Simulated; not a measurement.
## Bi started on a Ba site in cubic perovskite BaTiO3, 40 atoms, charge +2

All numbers come from an electronic-structure code (PAW, plane waves, no spin–orbit coupling) at the single k point (¼, ¼, ¼) without its symmetry partners. The atoms were relaxed with PBEsol in a fixed cell; other functionals are single points on those atoms unless said otherwise. The valence top and gap of the host come from its small cell on a dense mesh, with the band extrema sought between the mesh points, lined up by the mean potential, PBEsol gap 1.81 eV, r²SCAN gap 2.22 eV. The charge correction uses an assumed dielectric constant of 300.

Relaxed structure:

```
Ba Bi Ti O
1.0
     7.94042    0.00000    0.00000
     0.00000    7.94042    0.00000
     0.00000    0.00000    7.94042
Ba Bi Ti O
7 1 8 24
Cartesian
  0.0484 0.0466 0.0444
  0.0233 0.0222 3.9784
  0.0223 3.9854 0.0187
  0.0349 3.9829 3.9756
  3.9809 0.0225 0.0199
  3.9816 0.0386 3.9787
  3.9794 3.9840 0.0307
  4.2255 4.2399 4.2224
  2.0658 2.0675 2.0624
  2.0662 2.0683 5.9726
  2.0693 5.9786 2.0653
  1.9971 6.0171 6.0127
  5.9756 2.0697 2.0625
  6.0146 2.0020 6.0109
  6.0173 6.0187 1.9917
  6.0425 6.0445 6.0374
  1.9683 1.9698 7.8735
  1.9413 1.9441 3.9253
  1.9847 5.9308 7.8762
  1.9911 5.9012 3.9321
  5.9286 1.9871 7.8764
  5.9031 1.9881 3.9311
  5.9232 5.9265 7.8984
  5.8332 5.8376 3.9410
  7.8767 1.9702 1.9651
  7.8801 1.9877 5.9247
  7.8799 5.9314 1.9817
  7.9016 5.9265 5.9197
  3.9288 1.9438 1.9369
  3.9343 1.9879 5.8999
  3.9356 5.9019 1.9866
  3.9446 5.8378 5.8309
  1.9691 7.8777 1.9656
  1.9844 7.8820 5.9234
  1.9412 3.9289 1.9373
  1.9892 3.9366 5.8984
  5.9279 7.8823 1.9799
  5.9240 7.9041 5.9203
  5.9020 3.9369 1.9847
  5.8329 3.9460 5.8302
```

Chemical potentials μ are those of reference phases of the elements at zero temperature by the same functional (the usual solids, diamond for C, grey Sn, and the molecules H2, N2, O2, F2, Cl2, Br2 and S8).

| functional | E(defect) − E(host) − Σ nμ + q·E_VBM (eV) | monopole (eV) | alignment (eV) | formation energy at E_F = VBM (eV) | moment (μB) | wall time, shared host |
| --- | --- | --- | --- | --- | --- | --- |
| PBEsol | 2.99 | 0.03 | 0.22 | 3.24 | 1.0 | 86 s on NVIDIA H100 (relaxation) |
| r²SCAN | 3.04 | 0.03 | 0.21 | 3.28 | 1.0 | 2.1 min on 2 threads of EPYC 7R13 |

(1) How does the monopole term follow by hand for this cubic cell?

r²SCAN one-electron levels near the gap (the ten most localised at most), from the host's valence top, not corrected for the charge's images:

```
level (eV)  spin  filling  atoms sharing it  element of the atom with most weight
     -0.25  down     0.00              17.2                                spread
```

The charge may sit partly in a band of the host, at the cell's one k point and not at the band edge; then the formation energy is too high and the charge correction doesn't apply as it stands.

All elements are taken at their own reference at once; growth conditions shift these energies, within the limits that competing phases set.

The ideal cubic host may itself distort, and that gain is in these energies.

One k point and a cell of this size can leave errors of several tenths of an eV in such numbers.

Results:

(1) q²·α·e²/(4πε₀)/(2εL) with the Madelung constant α = 2.837 and e²/4πε₀ = 14.40 eV·Å: 4 × 2.837 × 14.40 / (2 × 300 × 7.940) = 0.03 eV.
